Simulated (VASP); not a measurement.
# InGa3N4 (Pm) in VASP: single point with PBEsol

Aim: the single point of InGa3N4 with PBEsol.

Program: VASP 6.6.1. These are calculated values, not measurements. Logs are shortened: lines on timing, memory, paths and dates and some standing lists are left out, and cuts for length are marked.

### Step 1. The structure

The structure is monoclinic, space group Pm (No. 6). The conventional cell has a = 5.250 Å, b = 3.232 Å, c = 5.598 Å, α = 90.00°, β = 90.00°, γ = 90.00°. In (site symmetry m) has 4 N at 1.97 to 1.98 Å as nearest neighbours. Ga (site symmetry m) is surrounded by 4 N at 1.97 to 1.98 Å. Ga (site symmetry m) has 4 N at 1.97 to 1.98 Å as nearest neighbours. Around Ga (site symmetry m) lie 4 N at 1.97 to 1.98 Å. N (site symmetry m) has 1 In at 1.97 Å and 3 Ga at 1.98 Å as nearest neighbours. N (site symmetry m) is surrounded by 4 Ga at 1.97 to 1.98 Å. Around N (site symmetry m) lie 2 Ga at 1.97 to 1.98 Å and 2 In at 1.98 Å. N (site symmetry m) is surrounded by 3 Ga at 1.97 to 1.98 Å and 1 In at 1.98 Å.

The cell was built by a generator and needn't be a form met in nature.

### Step 2. Single point, PBEsol

File INCAR:

```
PREC = Accurate ; ENCUT = 520
EDIFF = 1E-6 ; ISMEAR = 0
SIGMA = 0.1 ; LREAL = F
LASPH = T ; NELM = 100
ALGO = Fast ; ISIF = 2
LWAVE = F ; LCHARG = T
GGA = PS ; LELF = T
LVHAR = T ; NBANDS = 46
```

File KPOINTS:

```
Automatic mesh
0
Gamma
  6 4 4
```

File POSCAR:

```
InGa3N4
1.0
   -3.2319284200      0.0000000000      0.0000000000
    0.0000000000      0.0000000000     -5.2503591900
    0.0000000000     -5.5978642400      0.0000000000
In Ga N
1 3 4
Direct
    0.5000000000      0.0000000000      0.1666666700
    0.0000000000      0.0000000000      0.6666666700
    1.0000000000      0.5000000000      0.3333333300
    0.5000000000      0.5000000000      0.8333333300
    0.5000000000      0.6250000000      0.1666666700
    0.0000000000      0.6250000000      0.6666666700
    1.0000000000      0.1250000000      0.3333333300
    0.5000000000      0.1250000000      0.8333333300
```

Potentials or basis: VASP PAW PBE potentials, release 64 (In_d, Ga_d, N).

Command:

```console
$ cat potpaw_PBE.64/In_d/POTCAR potpaw_PBE.64/Ga_d/POTCAR potpaw_PBE.64/N/POTCAR > POTCAR
$ mpirun -np 1 vasp_std > vasp.out
```

OUTCAR:

```text
PREC = Accurate
   ENCUT = 520
   EDIFF = 1E-6
   ISMEAR = 0
   LREAL = F
   LASPH = T
   NELM = 100
   ISIF = 2
   GGA = PS

 ion  position               nearest neighbor table
   1  0.500  0.000  0.167-   5 1.97   7 1.98   7 1.98   8 1.98   3 3.22   3 3.22   3 3.22   3 3.22
                             4 3.22   4 3.22   2 3.23   2 3.23   2 3.23   2 3.23
   2  0.000  0.000  0.667-   6 1.97   8 1.98   8 1.98   7 1.98   1 3.23   1 3.23   1 3.23   1 3.23

   3  0.000  0.500  0.333-   7 1.97   5 1.98   5 1.98   6 1.98   1 3.22   1 3.22   1 3.22   1 3.22

   4  0.500  0.500  0.833-   8 1.97   6 1.98   6 1.98   5 1.98   1 3.22   1 3.22
   5  0.500  0.625  0.167-   1 1.97   3 1.98   3 1.98   4 1.98
   6  0.000  0.625  0.667-   2 1.97   4 1.98   4 1.98   3 1.98
   7  0.000  0.125  0.333-   3 1.97   1 1.98   1 1.98   2 1.98
   8  0.500  0.125  0.833-   4 1.97   2 1.98   2 1.98   1 1.98

  LATTYP: Found a simple orthorhombic cell.
 ALAT       =     3.2319284200
 B/A-ratio  =     1.6245283025
 C/A-ratio  =     1.7320508107

  Lattice vectors:

 A1 = (  -3.2319284200,   0.0000000000,   0.0000000000)
 A2 = (   0.0000000000,   0.0000000000,  -5.2503591900)
 A3 = (   0.0000000000,  -5.5978642400,   0.0000000000)

Analysis of symmetry for initial positions (statically):
=====================================================================
 Subroutine PRICEL returns:
 Original cell was already a primitive cell.

 Routine SETGRP: Setting up the symmetry group for a
 simple orthorhombic supercell.

 Subroutine GETGRP returns: Found  2 space group operations
 (whereof  2 operations were pure point group operations)
 out of a pool of  8 trial point group operations.

The static configuration has the point symmetry C_1h.

Analysis of symmetry for dynamics (positions and initial velocities):
=====================================================================
 Subroutine PRICEL returns:
 Original cell was already a primitive cell.

 Routine SETGRP: Setting up the symmetry group for a
 simple orthorhombic supercell.

 Subroutine GETGRP returns: Found  2 space group operations
 (whereof  2 operations were pure point group operations)
 out of a pool of  8 trial point group operations.

The dynamic configuration has the point symmetry C_1h.

 Subroutine INISYM returns: Found  2 space group operations
 (whereof  2 operations are pure point group operations),
 and found     1 'primitive' translations

----------------------------------------------------------------------------------------

                                     Primitive cell

  volume of cell :      94.9890

  direct lattice vectors                    reciprocal lattice vectors
    -3.231928420  0.000000000  0.000000000    -0.309412793  0.000000000  0.000000000
     0.000000000  0.000000000 -5.250359190     0.000000000  0.000000000 -0.190463160
     0.000000000 -5.597864240  0.000000000     0.000000000 -0.178639559  0.000000000

  length of vectors
     3.231928420  5.250359190  5.597864240     0.309412793  0.190463160  0.178639559

  position of ions in fractional coordinates (direct lattice)
     0.500000000  0.000000000  0.166666670
     0.000000000  0.000000000  0.666666670
     0.000000000  0.500000000  0.333333330
     0.500000000  0.500000000  0.833333330
     0.500000000  0.625000000  0.166666670
     0.000000000  0.625000000  0.666666670
     0.000000000  0.125000000  0.333333330
     0.500000000  0.125000000  0.833333330

  ion indices of the primitive-cell ions
   primitive index   ion index
                 1           1
                 2           2
                 3           3
                 4           4
                 5           5
                 6           6
                 7           7
                 8           8

----------------------------------------------------------------------------------------

 KPOINTS: Automatic mesh

Automatic generation of k-mesh.
 Grid dimensions read from file:
 generate k-points for:    6    4    4

 Generating k-lattice:

  Cartesian coordinates                     Fractional coordinates (reciprocal lattice)
    -0.051568799  0.000000000  0.000000000     0.166666667  0.000000000  0.000000000
     0.000000000  0.000000000 -0.047615790     0.000000000  0.250000000  0.000000000
     0.000000000 -0.044659890  0.000000000     0.000000000  0.000000000  0.250000000

  Length of vectors
     0.051568799  0.047615790  0.044659890

  Shift w.r.t. Gamma in fractional coordinates (k-lattice)
     0.000000000  0.000000000  0.000000000

 Subroutine IBZKPT returns following result:
 ===========================================

 Found     40 irreducible k-points:

 Following reciprocal coordinates:
            Coordinates               Weight
  0.000000  0.000000  0.000000      1.000000
  0.166667  0.000000  0.000000      2.000000
  0.333333  0.000000  0.000000      2.000000
  0.500000  0.000000  0.000000      1.000000
  0.000000  0.250000  0.000000      2.000000
  0.166667  0.250000  0.000000      4.000000
[... 16 lines left out ...]
  0.500000  0.250000  0.250000      2.000000
  0.500000  0.250000 -0.250000      2.000000
 [... further k-points ...]
   k-points           NKPTS =     40   k-points in BZ     NKDIM =     40   number of bands    NBANDS=     46
   number of dos      NEDOS =    301   number of ions     NIONS =      8
   total plane-waves  NPLWV =  40320
   dimension x,y,z NGX =    24 NGY =   40 NGZ =   42
   dimension x,y,z NGXF=    48 NGYF=   80 NGZF=   84
   ions per type =               1   3   4
   NGX,Y,Z   is equivalent  to a cutoff of  12.35, 12.67, 12.47 a.u.
   NGXF,Y,Z  is equivalent  to a cutoff of  24.69, 25.33, 24.95 a.u.
 SYSTEM =  unknown system
   PREC   = accura    normal or accurate (medium, high low for compatibility)
   ISTART =      0    job   : 0-new  1-cont  2-samecut
   ICHARG =      2    charge: 1-file 2-atom 10-const
   ISPIN  =      1    spin polarized calculation?
   LNONCOLLINEAR =      F non collinear calculations
   LSORBIT =      F    spin-orbit coupling
   LASPH  =      T    aspherical Exc in radial PAW
   ENCUT  =  520.0 eV  38.22 Ry    6.18 a.u.   6.01  9.76 10.41*2*pi/ulx,y,z
   NELM   =    100;   NELMIN=  2; NELMDL= -5     # of ELM steps
   EDIFF  = 0.1E-05   stopping-criterion for ELM
   LREAL  =      F    real-space projection
   EDIFFG = 0.1E-04   stopping-criterion for IOM
   NSW    =      0    number of steps for IOM
   IBRION =     -1    ionic relax: 0-MD 1-quasi-New 2-CG
   NFREE  =      0    steps in history (QN), initial steepest desc. (CG)
   ISIF   =      2    stress and relaxation
   ISYM   =      2    0-nonsym 1-usesym 2-fastsym
   POTIM  = 0.5000    time-step for ionic-motion
   TEBEG  =    0.0;   TEEND  =   0.0 temperature during run
   PSTRESS=    0.0 pullay stress
   NELECT =      72.0000    total number of electrons
   NUPDOWN=      -1.0000    fix difference up-down
   EMIN   =  10.00;   EMAX   =-10.00  energy-range for DOS
   EFERMI =   0.00;   METHOD = LEGACY
   ISMEAR =     0;   SIGMA  =   0.10  broadening in eV -4-tet -1-fermi 0-gaus
   EFERMI_NEDOS =   21; number of points for ismear=-14 and -15
   IALGO  =     68    algorithm
   IMIX   =      4    mixing-type and parameters
     AMIX     =   0.40;   BMIX     =  1.00
     AMIX_MAG =   1.60;   BMIX_MAG =  1.00
  volume/ion in A,a.u.               =      11.87        80.13
  Fermi-wavevector in a.u.,A,eV,Ry     =   1.492661  2.820721 30.314297  2.228038
  Thomas-Fermi vector in A             =   2.605161
   LORBIT       =      0    0 simple, 1 ext, 2 COOP (PROOUT), +10 PAW based schemes
   GGA     = PS    functional components
   LHFCALC =     F    Hartree Fock is set to
   AEXX    =    0.0000 exact exchange contribution
   IVDW    =     0    specifies the selected vdW correction
   LEPSILON=     F    determine dielectric tensor
   LRPA    =     F    only Hartree local field effects (RPA)
 non-spin polarized calculation
 RMM-DIIS sequential band-by-band and
 Gauss-broadening in eV      SIGMA  =   0.10
  energy-cutoff  :      520.00
  volume of cell :       94.99
 maximum number of plane-waves:      2582
   NGX = 13   NGY = 19   NGZ = 21

 number of electron      71.9999990 magnetization

 Free energy of the ion-electron system (eV)
  ---------------------------------------------------
  ext. energy  EPLUGINS =         0.00000000
  ---------------------------------------------------
  free energy    TOTEN  =       -49.82006460 eV

  energy without entropy =      -49.82006460  energy(sigma->0) =      -49.82006460

 E-fermi :   6.7617     XC(G=0): -11.8609

 val. band max:        6.3060688461   @ k =   0.0000   0.0000   0.0000
 cond. band min:       7.4628760734   @ k =   0.0000   0.0000   0.0000
 fundamental gap:      1.1568072273
 Fermi energy:         6.7617053851

 k-point     1 :       0.0000    0.0000    0.0000
  band No.  band energies     occupation
      1      -9.8405      2.00000
      2      -9.2557      2.00000
      3      -9.2196      2.00000
      4      -8.8711      2.00000
      5      -7.4501      2.00000
      6      -7.4456      2.00000
[... 38 lines left out ...]
     45      15.9309      0.00000
     46      16.0872      0.00000

 k-point     2 :       0.1667    0.0000    0.0000
  band No.  band energies     occupation
      1      -9.6743      2.00000
      2      -9.2229      2.00000
      3      -9.1752      2.00000
      4      -8.8571      2.00000
      5      -7.4269      2.00000
      6      -7.4186      2.00000
[... 38 lines left out ...]
     45      15.5646      0.00000
     46      16.0651      0.00000

 k-point     3 :       0.3333    0.0000    0.0000
  band No.  band energies     occupation
      1      -9.3744      2.00000
      2      -9.1862      2.00000
      3      -9.0807      2.00000
      4      -8.8422      2.00000
      5      -7.4408      2.00000
      6      -7.3946      2.00000
[... 38 lines left out ...]
     45      15.4452      0.00000
     46      15.6394      0.00000

 k-point     4 :       0.5000    0.0000    0.0000
  band No.  band energies     occupation
      1      -9.2953      2.00000
      2      -9.1351      2.00000
      3      -9.0285      2.00000
      4      -8.8441      2.00000
      5      -7.4232      2.00000
      6      -7.4181      2.00000
[... 920 lines left out ...]
     45      15.0014      0.00000
     46      15.4693      0.00000

 k-point    23 :       0.5000    0.2500    0.2500
  band No.  band energies     occupation
      1      -9.2851      2.00000
      2      -9.1028      2.00000
      3      -8.9990      2.00000
      4      -8.8258      2.00000
      5      -7.3851      2.00000
      6      -7.3803      2.00000
[... 38 lines left out ...]
     45      15.4241      0.00000
     46      15.6181      0.00000

 k-point    24 :       0.5000    0.2500   -0.2500
  band No.  band energies     occupation
      1      -9.2822      2.00000
      2      -9.0996      2.00000
      3      -9.0020      2.00000
      4      -8.8282      2.00000
      5      -7.3903      2.00000
      6      -7.3813      2.00000
[... 38 lines left out ...]
     45      15.2085      0.00000
     46      15.5059      0.00000

 [... further k-points ...]

------------------------ aborting loop because EDIFF is reached ----------------------------------------

  FORCE on cell =-STRESS in cart. coord.  units (eV):
  Direction    XX          YY          ZZ          XY          YZ          ZX
  --------------------------------------------------------------------------------------
  -------------------------------------------------------------------------------------
  Total        5.9848490      5.7831972      6.9731100      0.0000000      0.0047117      0.0000000
  in kB      100.9463608     97.5451041    117.6153456      0.0000000      0.0794727      0.0000000
  external PRESSURE =     105.3689368 kB  Pullay stress =       0.0000000 kB

 VOLUME and BASIS-vectors are now :
 -----------------------------------------------------------------------------
  energy-cutoff  :      520.00
  volume of cell :       94.99
      direct lattice vectors                 reciprocal lattice vectors
    -3.231928420  0.000000000  0.000000000    -0.309412793  0.000000000  0.000000000
     0.000000000  0.000000000 -5.250359190     0.000000000  0.000000000 -0.190463160
     0.000000000 -5.597864240  0.000000000     0.000000000 -0.178639559  0.000000000

 POSITION                                       TOTAL-FORCE (eV/Angst)
 -----------------------------------------------------------------------------------
     -1.61596     -0.93298      0.00000         0.000000     -0.219329     -0.461023
      0.00000     -3.73191      0.00000         0.000000      0.253848     -0.408743
      0.00000     -1.86595     -2.62518         0.000000     -0.155366      0.265136
     -1.61596     -4.66489     -2.62518         0.000000      0.155391      0.067786
     -1.61596     -0.93298     -3.28147         0.000000      0.048942      3.622621
      0.00000     -3.73191     -3.28147         0.000000     -0.054212     -0.004072
      0.00000     -1.86595     -0.65629         0.000000     -3.164694     -2.090947
     -1.61596     -4.66489     -0.65629         0.000000      3.135419     -0.990758
 -----------------------------------------------------------------------------------
    total drift:                                0.000000     -0.000414     -0.000275

  FREE ENERGIE OF THE ION-ELECTRON SYSTEM (eV)
  ---------------------------------------------------
  free  energy   TOTEN  =       -49.8200645966 eV

  energy  without entropy=      -49.8200645966  energy(sigma->0) =      -49.82006460
```

Run time: 2.5 min. Hardware: 1 thread of Intel Xeon 6975P-C (Granite Rapids), shared host; peak memory 0.29 GiB.

What came out:

| Quantity | Value |
| --- | --- |
| Free energy | -49.8201 eV |
| Pressure | 10.5 GPa |
| Largest force | 3.793 eV/Å |
| Band gap on the k mesh | 1.16 eV, direct |

Forces on the atoms (eV/Å):
```
In   0.000 -0.219 -0.461
Ga   0.000  0.254 -0.409
Ga   0.000 -0.155  0.265
Ga   0.000  0.155  0.068
N    0.000  0.049  3.623
N    0.000 -0.054 -0.004
N    0.000 -3.165 -2.091
N    0.000  3.135 -0.991
```

Stress tensor (GPa, compression positive):
```
10.09  0.00  0.00
 0.00  9.75  0.01
 0.00  0.01 11.76
```

Caveat: the PAW data sets were made with another functional, which shifts forces and pressure a little; spin-orbit coupling is left out, which moves the levels of the heavy elements.
